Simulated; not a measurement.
**Structure search for La₃Hf₂O₃**

Method: DFT PBE, scalar-relativistic, plane waves, PAW. Settings: cutoff 420 eV, Γ-centred meshes spaced at most about 0.3 Å⁻¹, and about 0.25 Å⁻¹ or finer for metals (2π included), Gaussian smearing. No spin polarisation.

The zero of energy is the elements' standard structures at the same level (O₂ as a molecule); no fitted shifts are applied.

All energies are static (0 K, no zero-point motion). Only the structures computed here compete, so a lower one can exist. These runs have no spin–orbit coupling, which can matter for Hf. In R-3m at 20.9 Å³/atom, R3m, R-3m at 26.9 Å³/atom an odd number of electrons in the primitive cell allows no gap without spin; a larger cell or a magnetic state could open one. A magnetic state wasn't ruled out in cells without spin, among them R-3m at 20.9 Å³/atom, R3m, R-3m at 26.9 Å³/atom.

Invented guesses were relaxed alike, and ends that match in structure were merged. ΔE counts from the first row. Coordination counts O atoms around Hf and La (those within 1.25 times the shortest such distance or 1.15 times the sum of covalent radii, 1.27 where that leaves under three; the shortest distance is added where it exceeds 1.18 times the sum of covalent radii; a slash parts the counts of unlike sites). The ends were matched against large subsets of the Crystallography Open Database and the Materials Project, so a missing match doesn't prove that a structure is unreported.

```json
{"#": "1", "reached from": "random cell", "type and space group": "R-3m (No. 166)", "atoms": "8", "Å³/atom": "20.9", "coordination": "La 4, Hf 3", "ΔE (meV/atom)": "0", "gap on mesh (eV)": "0.00", "in databases": "no match"}
{"#": "2", "reached from": "random cell", "type and space group": "R3m (No. 160)", "atoms": "8", "Å³/atom": "22.5", "coordination": "La 3, Hf 3/9 from 3.8 Å", "ΔE (meV/atom)": "256", "gap on mesh (eV)": "0.00", "in databases": "no match"}
{"#": "3", "reached from": "Rb3Sb2Au3 type (R-3m)", "type and space group": "R-3m (No. 166)", "atoms": "8", "Å³/atom": "26.9", "coordination": "La 6 from 3.8 Å/6+3 from 3.9 Å, Hf 3", "ΔE (meV/atom)": "287", "gap on mesh (eV)": "0.00", "in databases": "no match"}
```

The lowest: Space group R-3m (No. 166), trigonal, a = 6.840 Å, c = 12.396 Å. Around La lie 4 O at 2.86 Å, 2 Hf at 3.36 Å, 4 La at 3.42 Å and 4 Hf at 3.70 Å; around Hf lie 3 O at 2.08 Å, 1 Hf at 2.84 Å, 3 La at 3.36 Å and 6 La at 3.70 Å; around O lie 2 Hf at 2.08 Å and 4 La at 2.86 Å. Its energy over the elements is −1.80 eV/atom. A negative formation energy is needed for stability but isn't enough: competing phases decide. An observed structure of this formula, if there is one, may be missing.

```
CELL_PARAMETERS angstrom
3.41987 1.97446 4.13212
-3.41987 1.97446 4.13212
0.00000 -3.94892 4.13212
ATOMIC_POSITIONS crystal
La 0.50000 0.50000 0.00000
La 0.00000 0.50000 0.50000
La 0.50000 0.00000 0.50000
Hf 0.11436 0.11436 0.11436
Hf 0.88564 0.88564 0.88564
O 0.00000 0.00000 0.50000
O 0.50000 0.00000 0.00000
O 0.00000 0.50000 0.00000
```

The second: Space group R3m (No. 160), trigonal, a = 7.420 Å, c = 11.301 Å. La has 3 O at 2.41–2.53 Å, 1 Hf at 2.99 Å, 1 Hf at 3.40 Å, 2 La at 3.52 Å, 2 Hf at 3.85 Å, 2 La at 3.90 Å and 2 Hf at 4.12 Å; Hf on its first site is surrounded by 1 Hf at 2.84 Å, 3 La at 2.99 Å, 9 O at 3.76–3.77 Å and 6 La at 4.12 Å; Hf on its second site is surrounded by 3 O at 2.09 Å, 1 Hf at 2.84 Å, 3 La at 3.40 Å and 6 La at 3.85 Å; around O lie 1 Hf at 2.09 Å and 3 La at 2.41–2.53 Å. Counting O atoms around Hf and La, the first has La 4, Hf 3 and the second has La 3, Hf 3/9 from 3.8 Å. Cells relaxed within their symmetry can be saddle points. Some types were kept out of the candidates beforehand, so the set may lack a known form.
